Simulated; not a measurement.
Computed with an electronic-structure code, DFT PBE, scalar-relativistic, plane waves, PAW. Cutoff 420 eV, Γ-centred meshes of about 0.25 Å⁻¹ or finer for metals and 0.3 Å⁻¹ for insulators (2π included), Gaussian smearing. No spin polarisation.

Temperature and zero-point effects are left out.

Two forms of AlAs4 were relaxed alike.

A.

```xyz
10
Lattice="5.3476 0.0000 0.0000 0.0000 5.3813 0.0000 -1.5540 0.0000 7.5928" Properties=species:S:1:pos:R:3 pbc="T T T"
Al   -0.7770    2.6907    3.7964
Al    0.0000    0.0000    0.0000
As    3.0450    1.6772    5.7234
As    1.0891    0.8220    4.4142
As    0.7486    3.7041    1.8694
As    2.7044    4.5593    3.1786
As    3.8220    1.0135    1.9270
As    1.8661    1.8686    0.6178
As   -0.0284    4.3679    5.6659
As    1.9274    3.5127    6.9750
```

B.

```xyz
10
Lattice="3.8431 0.0000 0.0000 -1.9216 3.3282 0.0000 0.0000 0.0000 20.4022" Properties=species:S:1:pos:R:3 pbc="T T T"
Al    0.0000    2.2188    0.8750
Al    1.9216    1.1094   19.5273
As    1.9216    1.1094    1.8185
As    0.0000    2.2188   18.5838
As    0.0000    0.0000    5.4263
As    0.0000    2.2188    6.7429
As    1.9216    1.1094    9.5452
As    0.0000    2.2188   10.8571
As    0.0000    0.0000   14.9760
As    1.9216    1.1094   13.6593
```

**Question.** Which is lower in energy, and by how much?

**Answer.** B is lower, by 42 meV/atom. A has space group P2_1/c (No. 14), 21.8 Å³/atom and no gap on its mesh; B has space group P-3m1 (No. 164), 26.1 Å³/atom and no gap. Counting As atoms around Al (those within 1.25 times the shortest such distance or 1.15 times the sum of covalent radii, 1.27 where that leaves under three; a plus sign parts nearer from farther groups), A has Al 6 and B has Al 3+1. A and B both hold As–As nets. In A, around Al lie 6 As at 2.62–2.71 Å; As on its first site is surrounded by 2 As at 2.49–2.50 Å and 2 Al at 2.62–2.66 Å; As on its second site is surrounded by 3 As at 2.49–2.62 Å and 1 Al at 2.71 Å. In B, around Al lie 3 As at 2.41 Å, 1 As at 2.69 Å and 3 Al at 2.83 Å; As on its first site has 3 Al at 2.41 Å and 1 Al at 2.69 Å; As on its second site has 3 As at 2.58 Å; 2 more sites not described. Both come from trial cells of a structure search.

Weakly bound directions are ill-defined at this level, which has no dispersion term (P-3m1), and this can change margins and order among such cells. The zero gap of P-3m1 may come from the functional, which often closes small gaps, or the cell may be a true semimetal. With atoms moved at random, B came back. A had no clear such test and can be a saddle point.

Wall time of the runs, where recorded: PBE cell relaxation (2 runs, 10 atoms), 93 s to 7.6 min each on one thread; PBE phonon run, 17 min on 3 threads. They ran on Arm Neoverse V2. Launch command of the longest: `dft run input.yaml --threads 3 --pin off --max-ram 7680MiB --backend cpu --events-out ev --progress --plain --runs-dir out`. The times give a sense of scale, and aren't a controlled comparison. The hosts were shared, and the program was a development build.
